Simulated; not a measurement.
## MnO, settings compared

The command:

```bash
dft run input.yaml --threads 1 --pin off --max-ram 2560MiB --backend cpu --events-out ev --progress --plain --runs-dir out
```

input.yaml:

```yaml
crystal:
  lattice:
    - [4.54398098, 2.27199049, 2.27199049]
    - [2.27199049, 4.54398098, 2.27199049]
    - [2.27199049, 2.27199049, 4.54398098]
  atoms:
    - { symbol: Mn, position: [0.0, 0.0, 0.0], spin: 4.3 }
    - { symbol: Mn, position: [0.5, 0.5, 0.5], spin: -4.3 }
    - { symbol: O, position: [0.25, 0.25, 0.25] }
    - { symbol: O, position: [0.75, 0.75, 0.75] }
kpoints:
  mp_grid: { grid: [7, 7, 7], shift: [0, 0, 0] }
magnetization:
  spin_polarized: true
scf:
  occupations: { method: fermi_dirac }
hamiltonian:
  pseudopotentials: { kind: paw }
  xc: pbe
  hubbard:
    projectors: all-electron-ortho-atomic
    sites: [{ species: Mn, l: d, u_eff: 2.78 }]
basis:
  ecutwfc: 420
output:
  forces: true
  stress: true
  eigenvalues: true
```

Origin of the cell: a known structure type with other elements, at an estimated volume, so it need not be a known compound.

The smearing width isn't typed, so it takes its default of 0.1 eV.

Output of this run (shortened):

```
basis.fft_grid_basis auto: the FFT boxes are laid along the combinations [[1, 0, -1], [0, 1, -1], [0, 0, 1]] of the cell's own vectors, 3.213, 3.213 and 5.565 Å long. The dense box has 24×24×40 points. […]
Mn: projections on atomic orbitals take those of the free atom [Ne] 3s2 3p6 3d5 4s2, of charge +0.00 (hamiltonian.pseudopotentials.projection_atoms); the dataset's partial waves leave at most […]
O: projections on atomic orbitals take those of the free atom [He] 2s2 2p4, of charge +0.00 (hamiltonian.pseudopotentials.projection_atoms); the dataset's partial waves leave at most 1.9e-8 o […]
Pseudopotentials: kind: paw
Pseudopotential: Mn, paw, valence charge 15, recommended cutoff 420 eV (normal), Mn.paw
Pseudopotential: O, paw, valence charge 6, recommended cutoff 420 eV (normal), O.paw
Functional definition: PBE
  exchange = pbe_x(kappa = kappa, mu = beta*pi^2/3)
  correlation = pbe_c(beta = beta)
Crystal: 4 atoms, lattice volume = 46.912 Å³
Basis set: ecut = 420 eV, 923 PW (Γ), FFT grids on a1−a3, a2−a3, a3, exchange–correlation on 48×48×80 points (8 copies of the dense FFT grid, shifted against one another)
Bands: 31, of which v1, the nominal top of the filled ones, is band 21 counted from 1 (20 counted from 0)
[… 10 lines left out …]
Starting moments: Σ|m| = 8.6 μB on 2 of 4 sites
Starting magnetic order: antiferromagnet; a translation exchanges its spin sublattices: spin-degenerate at every k-point
Functional: x = pbe(κ = 0.804, μ = 0.219515), c = pbe(β = 0.066725)
SCF iter   1: F=—  HF=-8933.998138 eV  Δρ=1.12e-1  dr2=1.94e1  dr2_m=3.60e-1  M=0.000 μB ∫|m|=8.557 μB  defer=1
SCF iter   2: F=—  HF=-8931.747297 eV  Δρ=5.05e-2  dr2=3.18e0  dr2_m=3.58e-1  M=0.000 μB ∫|m|=9.423 μB  defer=41
SCF iter   3: F=—  HF=-8931.142581 eV  Δρ=1.17e-2  dr2=2.19e-1  dr2_m=7.66e-4  M=0.000 μB ∫|m|=9.433 μB  defer=149
SCF iter   4: F=—  HF=-8931.351791 eV  Δρ=8.24e-3  dr2=6.05e-2  dr2_m=3.64e-4  M=0.000 μB ∫|m|=9.415 μB  defer=157
SCF iter   5: F=—  HF=-8931.466856 eV  Δρ=2.76e-3  dr2=1.29e-2  dr2_m=1.49e-4  M=0.000 μB ∫|m|=9.442 μB  defer=157
[… 2 lines left out …]
SCF iter   8: F=—  HF=-8931.554766 eV  Δρ=2.88e-4  dr2=1.62e-5  dr2_m=2.99e-5  M=0.000 μB ∫|m|=9.449 μB  defer=153
SCF iter   9: F=—  HF=-8931.567951 eV  Δρ=3.91e-4  dr2=1.99e-4  dr2_m=1.20e-5  M=0.000 μB ∫|m|=9.452 μB  defer=153
SCF iter  10: F=—  HF=-8931.567906 eV  Δρ=1.41e-4  dr2=1.22e-5  dr2_m=5.64e-6  M=0.000 μB ∫|m|=9.453 μB  defer=153
SCF iter  11: F=—  HF=-8931.567905 eV  Δρ=5.62e-5  dr2=1.22e-7  dr2_m=1.31e-6  M=0.000 μB ∫|m|=9.453 μB  defer=153
SCF iter  12: F=-8931.567905 eV  HF=-8931.567905 eV  Δρ=9.20e-6  dr2=8.90e-9  dr2_m=3.34e-8  M=0.000 μB ∫|m|=9.453 μB
SCF 1 converged in 12 iterations: F = -8931.567905 eV  dr2 = 8.90e-9
SCF converged after 12 iterations
Magnetization: 0.0000 μB (21.0000 up, 21.0000 down)
Absolute magnetization: 9.4537 μB (∫|ρ↑−ρ↓|, with the PAW one-centre terms)
Spin contamination: 4.9230 ħ² per cell (⟨S²⟩ above its minimum at these occupations)
Per-site moments (μB) at R_I (Å): [(4.261134, 0.937196), (-4.261134, 0.937196), (2.014e-16, 0.937196), (-1.830e-16, 0.937196)]
Free energy (F): -8931.567905 eV
Harris-Foulkes:  -8931.567905 eV  (|F-HF|=4.01e-9)
Internal energy: -8931.567842 eV  (E = F + TS)
E sigma→0 (E₀):  -8931.567874 eV
Entropy (-TS):   -0.000063 eV (-0.016 meV/atom)
Fermi energy:    11.619159 eV
--- Per-component energies (eV) ---
  E_band       = -551.296891
  E_kinetic    = 943.396824
  E_local      = -4610.847702  (includes V_loc(G=0)·N_el)
  E_nonlocal   = 605.910900
  E_hartree    = 1842.904921
  E_xc         = -367.810548
  E_vxc        = -469.684287  (∫ρ·V_xc dr)
  E_hubbard    = 0.836716  (on-site DFT+U / exact-exchange correction)
  E_vhub       = -12.990904  (the Hubbard potential's part of the band-sum identity)
  E_paw        = -2932.248221  (= ΣΔE_a)
  E_vpaw       = -692.889990  (= ΣTr[D̂ρ^β])
  E_aug_tail   = 0.004811  (compensation charges beyond the density's cutoff)
  E_ewald      = -4413.715543
  E_smearing   = -0.000063  (= −TS)
[… 3 lines left out …]
  atom   1  Mn     0.000000     0.000000    -0.000000
  atom   2  Mn    -0.000000    -0.000000     0.000000
  atom   3  O     -0.000000    -0.000000    -0.000000
  atom   4  O      0.000000     0.000000     0.000000
  max |Σ_I F_I| component: 0.0 eV/Å
--- Stress (GPa, compression-positive) ---
       -4.453980      -0.938264      -0.938264
       -0.938264      -4.453980      -0.938264
       -0.938264      -0.938264      -4.453980
  P = ⅓ Tr σ = -4.4540 GPa (-44.540 kbar)
Occupation matrices written to <dir>
```

The same input was run again with these changes:

1. `kpoints.mp_grid.grid` [7, 7, 7] → [10, 10, 10]
2. `basis.ecutrho_ratio` default → 12
3. `scf.mixing.preconditioner` default → kerker; `scf.algorithm` default → direct_min
4. `total_charge` default → -6; `scf.max_iter` default → 80

```
 run          end  SCF iterations  P (GPa)  max force component (eV/Å)  moment (μB)  ΔE(σ→0) (meV/atom)
base    converged              12    -4.45                       0.000         0.00                   0
   1    converged              12    -4.45                       0.000         0.00               -0.03
   2    converged              12    -4.45                       0.000         0.00                0.00
   3    converged              12    -4.45                       0.000         0.00                0.00
   4  cut by time              33        –                           –            –                   –
```

Energies are compared only where functional, datasets, charge and starting cell are the same.

Caveats of the base run: one start, so the magnetic state may not be the lowest.

The base run ran for 8.8 s on 1 thread of Arm Neoverse V1, with other jobs on the host, peak memory 0.42 GiB, from the program's own first density.
